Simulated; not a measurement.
# MgZn2O3: a closer look at a trial structure, part 2 of 2

This session takes a relaxed cell of MgZn2O3 and sets out to repeat the electronic structure at other levels of theory.

DFT PBE, scalar-relativistic, plane waves, PAW.

### 5 Level of theory: PBEsol

File input.yaml:

```yaml
crystal:
  lattice:
    - [3.2675957748, 0.0, 0.0]
    - [-1.6337978874, 2.8298209502, 0.0]
    - [0.0, 0.0, 7.964474268]
  atoms:
    - { symbol: Mg, position: [0.3333333333, 0.6666666667, 0.3304451122] }
    - { symbol: Zn, position: [0.0, 0.0, 0.0018591036] }
    - { symbol: Zn, position: [0.6666666667, 0.3333333333, 0.6665990947] }
    - { symbol: O, position: [0.0, 0.0, 0.2526836297] }
    - { symbol: O, position: [0.6666666667, 0.3333333333, 0.9174709098] }
    - { symbol: O, position: [0.3333333333, 0.6666666667, 0.5809421498] }
basis:
  ecutwfc: 420
kpoints:
  mp_grid: { grid: [12, 12, 4] }
  band_path:
    path:
      - [[0.0, 0.0, 0.0], [0.5, 0.0, 0.0], [0.33333333, 0.33333333, 0.0], [0.0, 0.0, 0.0], [0.0, 0.0, 0.5], [0.5, 0.0, 0.5], [0.33333333, 0.33333333, 0.5], [0.0, 0.0, 0.5]]
      - [[0.5, 0.0, 0.5], [0.5, 0.0, 0.0]]
      - [[0.33333333, 0.33333333, 0.5], [0.33333333, 0.33333333, 0.0]]
    npoints: 14
hamiltonian:
  xc: pbesol
scf:
  occupations: { method: gaussian, width: 0.02 }
  n_extra_bands: 15
output:
  forces: true
  stress: true
  eigenvalues: true
  populations: true
  dos: { projected: true, de: 0.02, nscf_kmesh: { grid: [18, 18, 6] } }
  bader: true
  write_density: true
  write_potential: true
  elf: true
  volumetric_format: npy
```

The run is started by

```sh
$ dft run input.yaml --threads 1 --pin off --max-ram 2560MiB --backend cpu --events-out ev --progress --plain --runs-dir out
```

Log:

```text
Warning: RAYON_NUM_THREADS=1 ignored (pool sized by the plan → 1); use --threads N
scf.n_extra_bands = 15 over 26 filled bands (N_el = 52.0): the run solves 41 bands
Engine: dft, x86_64-unknown-linux-gnu
Pseudopotentials: kind: paw
Pseudopotential: Mg, paw, valence charge 10, recommended cutoff 420 eV (normal), Mg.paw
Pseudopotential: Zn, paw, valence charge 12, recommended cutoff 420 eV (normal), Zn.paw
Pseudopotential: O, paw, valence charge 6, recommended cutoff 420 eV (normal), O.paw
Functional definition: PBEsol
  exchange = pbesol_x
  correlation = pbesol_c
Crystal: 6 atoms, lattice volume = 73.645 Å³
Basis set: ecut = 420 eV, 1515 PW (Γ), exchange–correlation on 48×48×108 points (8 copies of the dense FFT grid, shifted against one another)
Bands: 41, of which v1, the nominal top of the filled ones, is band 26 counted from 1 (25 counted from 0)
Symmetry: 6 space group operations
Space group: P3m1 (ITA 156), of the structure as read, at distance tolerance 4.2e-5 Å
k-points: 69 of 576 (time reversal used)
Non-local potential: Mg, projectors of the file, l = 0: 3, l = 1: 2, l = 2: 1
Non-local potential: Zn, projectors of the file, l = 0: 2, l = 1: 2, l = 2: 3, l = 3: 1
Non-local potential: O, projectors of the file, l = 0: 2, l = 1: 2, l = 2: 1
PAW form: soft (Blöchl's): semilocal exchange-correlation on the pseudo side does not see the compensation charge
PAW frozen core: Mg, regenerated for the run's functional, and the local potential with it (the file was generated under x = pbe(κ = 0.804, μ = 0.2195149727645171), c = pbe(β = 0.06672455060314922))
PAW frozen core: Zn, regenerated for the run's functional, and the local potential with it (the file was generated under x = pbe(κ = 0.804, μ = 0.2195149727645171), c = pbe(β = 0.06672455060314922))
PAW frozen core: O, regenerated for the run's functional, and the local potential with it (the file was generated under x = pbe(κ = 0.804, μ = 0.2195149727645171), c = pbe(β = 0.06672455060314922))
PAW one-centre angular grid: Mg, 110 points (default); XC on 64 Gauss nodes
PAW one-centre angular grid: Zn, 590 points (default); XC on 64 Gauss nodes
PAW one-centre angular grid: O, 110 points (default); XC on 64 Gauss nodes
Initial density: superposition of atomic densities (neutral atoms: chi_scale 0, normalization atom), corrected by the library's trained network
Initial wavefunctions: pseudopotential atomic-orbital guess
Functional: x = pbesol(κ = 0.804, μ = 0.12345679012345678), c = pbesol(β = 0.046)
SCF iter   1: F=—  HF=-10159.833999 eV  |F-HF|=—  |Δ(HF+E_count)|=         —  Δρ=1.54e-2  dr2=1.48e-1  ethr=1.77e-3  ⟨swp⟩=6.0  Hψ=13259  notcnv=0  defer=153
preconditioner: auto → Resta (q_TF=auto, 2.575 Å⁻¹)  ε∞=4.0  [insulator: Δε(μ)=0.994 eV  Ē_g=16.570 eV  σ=0.020 eV  W_gap=1.00  n_scr=24 (ndim 8)  ℏωp=28.7 eV  f_vac=0.020  D(μ)=0.00/eV (n_scr^D=0)  ε∞_Penn≈4.0]
SCF iter   2: F=—  HF=-10159.794979 eV  |F-HF|=—  |Δ(HF+E_count)|=   3.90e-2  Δρ=2.97e-3  dr2=3.28e-3  ethr=2.85e-4  ⟨swp⟩=2.8  Hψ=5076  notcnv=0  defer=644
SCF iter   3: F=—  HF=-10159.794230 eV  |F-HF|=—  |Δ(HF+E_count)|=   7.49e-4  Δρ=1.08e-3  dr2=8.73e-4  ethr=6.30e-6  ⟨swp⟩=2.1  Hψ=4124  notcnv=0  defer=644
SCF iter   4: F=—  HF=-10159.794139 eV  |F-HF|=—  |Δ(HF+E_count)|=   9.08e-5  Δρ=4.40e-4  dr2=1.34e-4  ethr=1.68e-6  ⟨swp⟩=2.6  Hψ=3657  notcnv=0  defer=644
SCF iter   5: F=—  HF=-10159.794118 eV  |F-HF|=—  |Δ(HF+E_count)|=   2.09e-5  Δρ=1.88e-4  dr2=1.93e-5  ethr=2.58e-7  ⟨swp⟩=2.0  Hψ=3504  notcnv=0  defer=644
SCF iter   6: F=—  HF=-10159.794217 eV  |F-HF|=—  |Δ(HF+E_count)|=   9.87e-5  Δρ=4.83e-5  dr2=1.80e-6  ethr=3.72e-8  ⟨swp⟩=2.0  Hψ=3504  notcnv=0  defer=644
SCF iter   7: F=—  HF=-10159.794218 eV  |F-HF|=—  |Δ(HF+E_count)|=   1.23e-6  Δρ=3.73e-5  dr2=7.57e-7  ethr=3.45e-9  ⟨swp⟩=2.1  Hψ=3662  notcnv=0  defer=644
SCF iter   8: F=-10159.794218 eV  HF=-10159.794218 eV  |F-HF|=3.54e-8  |Δ(HF+E_count)|=   2.07e-7  Δρ=7.68e-6  dr2=2.82e-8  ethr=1.92e-10  ⟨swp⟩=13.0  Hψ=22346  notcnv=0
SCF 1 converged in 8 iterations: F = -10159.794218 eV  dr2 = 2.82e-8
NSCF: frozen V_eff on 129 k-points
NSCF: frozen V_eff on 202 k-points
SCF converged after 8 iterations
Free energy (F): -10159.794218 eV
Harris-Foulkes:  -10159.794218 eV  (|F-HF|=3.54e-8)
Internal energy: -10159.794218 eV  (E = F + TS)
E sigma→0 (E₀):  -10159.794218 eV
Fermi energy:    6.645876 eV
--- Per-component energies (eV) ---
  E_band       = -296.111210
  E_kinetic    = 860.934096
  E_local      = -5948.759086  (includes V_loc(G=0)·N_el)
  E_nonlocal   = 1481.323050
  E_hartree    = 2334.444856
  E_xc         = -516.903733
  E_vxc        = -420.702004  (∫ρ·V_xc dr)
  E_paw        = -4327.174841  (= ΣΔE_a)
  E_vpaw       = -937.806975  (= ΣTr[D̂ρ^β])
  E_aug_tail   = 0.006492  (compensation charges beyond the density's cutoff)
  E_ewald      = -4045.424488
  E_core_change = 1.759436  (= ΣΔE_core)
  E_smearing   = -0.000000  (= −TS)
  E_closure    = 0.000000  (closes the sum)
  Σ components = -10159.794218   (vs F -10159.794218, Δ=0.00e0)
--- Forces (eV/Å), atoms counted from 1 ---
  atom   1  Mg     0.00000000     0.00000000    -0.01850089
  atom   2  Zn     0.00000000     0.00000000    -0.00419699
  atom   3  Zn     0.00000000     0.00000000     0.02547710
  atom   4  O      0.00000000    -0.00000000    -0.14886720
  atom   5  O      0.00000000     0.00000000    -0.00753563
  atom   6  O      0.00000000     0.00000000     0.15361315
  max |Σ_I F_I| component: 1.05e-5 eV/Å
--- Stress (GPa, compression-positive) ---
       -4.872907       0.000000      -0.000000
        0.000000      -4.872907      -0.000000
        0.000000      -0.000000      -4.923892
  P = ⅓ Tr σ = -4.8899 GPa (-48.899 kbar)
--- Band table (eV; the first three rows and the last of 69) ---
  k-point 0: bands = ["-66.2655", "-33.2267", "-33.2049", "-33.2049", "-11.3337", "-10.8782", "-10.5714", "0.5525", "0.7090", "0.7090", "0.8261", "0.8821", "0.8821", "1.7463", "1.7463", "1.8511", "1.8511", "2.0125", "3.4196", "4.7676", "4.7676", "5.6796", "5.6796", "5.9218", "6.0784", "6.0784", "7.2131", "10.3766", "11.3830", "15.3565", "15.7518", "19.1153", "19.1153", "19.3140", "19.3140", "20.1744", "20.5541", "20.5541", "23.1503", "23.4158", "24.7626"]
  k-point 1: bands = ["-66.2655", "-33.2267", "-33.2049", "-33.2049", "-11.3068", "-10.9436", "-10.5324", "0.5438", "0.7090", "0.7090", "0.8824", "0.8824", "0.9239", "1.7471", "1.7471", "1.7844", "1.8502", "1.8502", "3.7008", "4.7663", "4.7663", "5.5225", "5.6912", "5.6912", "6.0687", "6.0687", "7.7250", "9.7400", "11.9143", "14.5393", "16.8041", "19.0156", "19.0156", "19.4161", "19.4161", "19.5418", "20.6474", "20.6474", "23.2140", "23.6499", "24.3171"]
  k-point 2: bands = ["-66.2655", "-33.2267", "-33.2049", "-33.2049", "-11.2714", "-11.0092", "-10.5017", "0.5375", "0.7089", "0.7089", "0.8826", "0.8826", "1.0713", "1.5348", "1.7478", "1.7478", "1.8493", "1.8493", "4.0182", "4.7647", "4.7647", "5.1433", "5.7032", "5.7032", "6.0583", "6.0583", "8.4292", "8.9833", "12.3461", "14.0532", "18.0052", "18.4027", "18.9514", "18.9514", "19.4852", "19.4852", "20.7433", "20.7433", "23.2822", "24.1353", "24.1657"]
  k-point 68: bands = ["-66.2635", "-33.2292", "-33.2224", "-33.2215", "-10.6775", "-10.4580", "-10.1896", "0.7580", "0.9000", "0.9148", "1.3840", "1.4636", "1.5765", "1.6669", "1.7251", "1.8533", "1.9485", "2.1003", "2.2824", "2.7802", "3.5696", "3.8705", "4.2013", "4.5028", "4.5080", "4.5755", "13.0764", "13.3074", "13.4122", "13.9341", "14.1309", "15.5050", "16.2034", "16.7091", "18.2286", "18.6059", "18.8610", "19.4210", "23.1619", "23.8258", "23.8267"]
--- Löwdin populations: 6 sites ---
  site symbol       q [e]
     0     Mg      8.4699
     1     Zn     10.5994
     2     Zn     10.5989
     3      O      7.3375
     4      O      7.2262
     5      O      7.2587
  spilling = 0.009797 (of n_electrons = 52.000000)
--- Bader charges: 6 sites ---
  site symbol  charge [e]  shift [e]
     0     Mg      1.6995     0.0060
     1     Zn      1.1759     0.0106
     2     Zn      1.1783     0.0105
     3      O     -1.5491     0.0073
     4      O     -1.1960     0.0106
     5      O     -1.3087     0.0091
  estimated error of the sums over rays = 3.4e-4 e
```

It took 3.2 min on 1 thread of AMD EPYC (Zen 3), shared host; peak memory 0.61 GiB.

Per atom:

| atom | Löwdin electrons | Bader charge (e) | Bader volume (Å³) |
| --- | --- | --- | --- |
| Mg1 | 8.47 | +1.70 | 5.3 |
| Zn2 | 10.60 | +1.18 | 11.4 |
| Zn3 | 10.60 | +1.18 | 11.5 |
| O4 | 7.34 | -1.55 | 17.4 |
| O5 | 7.23 | -1.20 | 13.3 |
| O6 | 7.26 | -1.31 | 14.7 |

The Löwdin counts miss 0.51 of the 52 electrons, which the atomic orbitals do not span, so they are no charges.

From bands.tsv, the levels nearest the gap at the path's corners, in eV from the valence-band top:

```
point  band 23  band 24  band 25  band 26  band 27  band 28  band 29
    Γ    -0.40    -0.16     0.00     0.00     1.13     4.30     5.30
    M    -1.61    -1.26    -1.21    -0.87     5.18     6.11     6.71
    K    -2.14    -1.34    -1.33    -1.20     6.98     7.19     7.35
    Γ    -0.40    -0.16     0.00     0.00     1.13     4.30     5.30
    A    -0.38    -0.38    -0.02    -0.02     2.35     2.90     6.27
    L    -1.90    -1.49    -0.80    -0.76     5.61     5.84     6.11
    H    -1.88    -1.58    -1.57    -1.50     7.00     7.23     7.33
    A    -0.38    -0.38    -0.02    -0.02     2.35     2.90     6.27
    L    -1.90    -1.49    -0.80    -0.76     5.61     5.84     6.11
    M    -1.61    -1.26    -1.21    -0.87     5.18     6.11     6.71
    H    -1.88    -1.58    -1.57    -1.50     7.00     7.23     7.33
    K    -2.14    -1.34    -1.33    -1.20     6.98     7.19     7.35
```

Highest filled and lowest empty level along the path:

```
distance (1/Å)  highest filled (eV)  lowest empty (eV)
          0.00                 0.00               1.13
          0.32                -0.16               2.26
          0.63                -0.53               3.91
          0.95                -0.83               5.20
          1.20                -0.90               5.24
          1.38                -1.02               5.69
          1.57                -1.14               6.40
          1.75                -1.20               6.98
          2.12                -0.73               5.67
          2.48                -0.31               3.51
          2.85                -0.06               1.63
          3.09                 0.00               1.19
          3.20                -0.01               1.53
          3.31                -0.02               2.01
          3.43                -0.02               2.35
          3.74                -0.16               3.01
          4.06                -0.47               4.20
          4.38                -0.72               5.29
          4.63                -0.80               5.68
          4.81                -0.93               6.14
          5.00                -1.18               6.69
          5.18                -1.50               7.00
          5.54                -0.99               5.67
          5.91                -0.56               3.92
          6.28                -0.07               2.60
          6.49                -0.76               5.60
          6.60                -0.78               5.45
          6.71                -0.83               5.27
          6.83                -0.87               5.18
          6.91                -1.49               7.00
          7.02                -1.39               6.99
          7.14                -1.25               6.98
          7.25                -1.20               6.98
```

States per cell in windows of 1 eV, from dos.tsv and pdos.tsv (zero at the valence-band top):

```
from  to  total  Zn 4s  Zn 3d  O 2p
  -5  -4  12.12   0.18  10.21  1.59
  -4  -3   3.45   0.24   1.46  1.56
  -3  -2   4.25   0.13   0.99  2.82
  -2  -1   6.19   0.04   1.01  4.92
  -1   0   3.72   0.01   0.75  2.87
   0   1   0.01   0.00   0.00  0.01
   1   2   0.04   0.02   0.00  0.01
   2   3   0.20   0.09   0.00  0.05
   3   4   0.42   0.19   0.00  0.10
   4   5   0.80   0.36   0.00  0.18
   5   6   1.70   0.53   0.01  0.24
   6   7   2.15   0.45   0.01  0.24
```

A further 22 or so states lie below the table's range.

Density in a lattice plane of the grid's cell (edges 3.27 and 7.96 Å, at 0.000 of the third edge), which holds Zn and O.

Values in e/Å³, 12 rows by 6 columns:
```
 1.48  0.53  0.29  0.37  0.28  0.53
 0.09  0.08  0.12  0.17  0.12  0.08
 0.03  0.05  0.11  0.16  0.11  0.05
 0.04  0.08  0.26  0.46  0.24  0.08
 0.04  0.08  0.29  0.52  0.29  0.08
 0.02  0.05  0.13  0.20  0.13  0.05
 0.10  0.08  0.06  0.07  0.06  0.08
 1.67  0.69  0.17  0.11  0.17  0.69
 7.55  2.61  0.28  0.08  0.28  2.61
 1.48  0.62  0.13  0.05  0.13  0.62
 1.77  0.60  0.12  0.06  0.12  0.60
46.09  3.62  0.28  0.20  0.28  3.62
```
Columns run along the first of these edges and rows up along the second, over one cell in 6 and 12 even steps from the bottom left corner. Atoms in the plane (fractional): Zn at (0.00, 0.00), O at (0.00, 0.25).

ELF in the same plane.

Ten even steps from '0' (0.00) to '9' (0.82):
```
0011565110
2212565212
1112444211
0001111100
0001111100
0011111110
0011122110
0012343210
0013565310
0002454200
0000121000
4420000024
9972000279
8996000699
2798202897
8996202699
7652101256
1111000111
0011111110
0011232110
```
Columns run along the first of these edges and rows up along the second, over one cell in 10 and 20 even steps from the bottom left corner. Atoms in the plane (fractional): Zn at (0.00, 0.00), O at (0.00, 0.25).

Both are smooth fields of the valence electrons: close to the nuclei they are not physical.

Maxima of ELF outside the ion cores: 0.86 on the O–Mg line, 0.7 Å from O; 0.84 in the shell around O, 0.6 Å from O; 0.83 beside O, off the lines to its neighbours, 0.7 Å from O.

### 6 The levels side by side

| level | gap (eV) | pressure (GPa) | CPU time | against the first |
| --- | --- | --- | --- | --- |
| PBE | 1.24 | 0.0 | 3.6 min | × 1 |
| r2SCAN | 1.69 | -5.1 | 4.3 min | × 1.2 |
| PBEsol | 1.13 | -4.9 | 3.2 min | × 0.9 |

All at the geometry relaxed with the first.

### 7 Outcome

This closing draws on all 2 parts.

```
                                              quantity                                          value
                                          gap (r2SCAN)                    1.69 eV, direct on the path
                                Bader charges (r2SCAN)         Mg +1.73, Zn +1.26, O -1.60 to -1.28 e
                            gap over the zone (r2SCAN)                                1.69 eV, direct
valence top, conduction bottom (fractional k) (r2SCAN)   (0.000, 0.000, 0.000), (0.000, 0.000, 0.000)
                                  hole masses (r2SCAN)  0.28 to 13.09 m0 along the directions sampled
                              electron masses (r2SCAN)   0.24 to 0.26 m0 along the directions sampled
                                          gap (PBEsol)                    1.13 eV, direct on the path
                                Bader charges (PBEsol)         Mg +1.70, Zn +1.18, O -1.55 to -1.20 e
```

What this shows: The gap runs from 1.13 eV with PBEsol to 1.69 eV with r2SCAN. At this fixed cell r2SCAN gives -5.1 GPa, so it would relax to a smaller volume.
